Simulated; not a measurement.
## Two states of Ba₄Fe₂W₂O₁₁

```yaml
crystal:
  lattice:
    - [-3.59843, 8.63032, 3.99256]
    - [4.08077, 0.27502, 3.92487]
    - [4.27645, 4.61450, 0.07934]
  atoms:
    - { symbol: Ba, position: [0.12404, 0.38225, 0.24867] }
    - { symbol: Ba, position: [0.62431, 0.86401, 0.25518] }
    - { symbol: Ba, position: [0.37710, 0.12275, 0.74631] }
    - { symbol: Ba, position: [0.86974, 0.62948, 0.75314] }
    - { symbol: W, position: [0.00328, 0.00418, 0.98883] }
    - { symbol: W, position: [0.50616, 0.49760, 0.99660] }
    - { symbol: O, position: [0.38246, 0.61495, 0.23427] }
    - { symbol: O, position: [0.11931, 0.87913, 0.22615] }
    - { symbol: O, position: [0.61831, 0.38967, 0.22807] }
    - { symbol: O, position: [0.11755, 0.89025, 0.76531] }
    - { symbol: O, position: [0.61394, 0.38697, 0.76952] }
    - { symbol: O, position: [0.38488, 0.61243, 0.77491] }
    - { symbol: O, position: [0.88690, 0.11890, 0.76393] }
    - { symbol: O, position: [0.11886, 0.35420, 0.76576] }
    - { symbol: O, position: [0.61741, 0.85003, 0.76256] }
    - { symbol: O, position: [0.38356, 0.14786, 0.23487] }
    - { symbol: O, position: [0.88271, 0.65849, 0.23010] }
    - { symbol: Fe, position: [0.24722, 0.75038, 0.50170] }
    - { symbol: Fe, position: [0.75248, 0.23422, 0.49829] }
```

Single point with PBE, with U_eff = 1.37 eV on Fe d (all-electron-ortho-atomic projectors). Cutoff 420 eV, PAW datasets, 2×4×4 (shifted by 0.5, 0, 0.5 steps) k mesh, gaussian filling (width 0.012 eV). The cell carries a charge of +1 e on a uniform background.

State A: Fe18 up, Fe19 up (collinear spin). State B: Fe18 up, Fe19 down (collinear spin).

Problem. Which state is lower, and how do they differ?

Solution. State A is lower by 1.8 meV an atom at zero smearing.

```
state  free energy (meV/atom)  largest moment in a small sphere (μB)  net moment (μB/cell)  gap on mesh (eV)  pressure (GPa)  largest force (eV/Å)
    A                     0.0                                   3.37                  7.00              0.55             n/a                  5.02
    B                     1.8                                   3.38                  1.00              0.55             n/a                  5.03
```

Origin: a cell with a point defect, so it need not be a known compound. Caveats: an odd or shifted mesh can miss the band edges, so this level's true gap may be smaller; no spin-orbit coupling, which can shift this gap by tenths of an eV; atoms or cell far from equilibrium; charged cell with a uniform background; gaps of Fe, Co and Ni magnets come out low on these datasets.

Time and hardware: of two timed runs behind this (inputs of 19 atoms), the shorter took 3.1 min of wall time and the longer 3.5 min, on 4 threads (processor not recorded). The program was a development build.
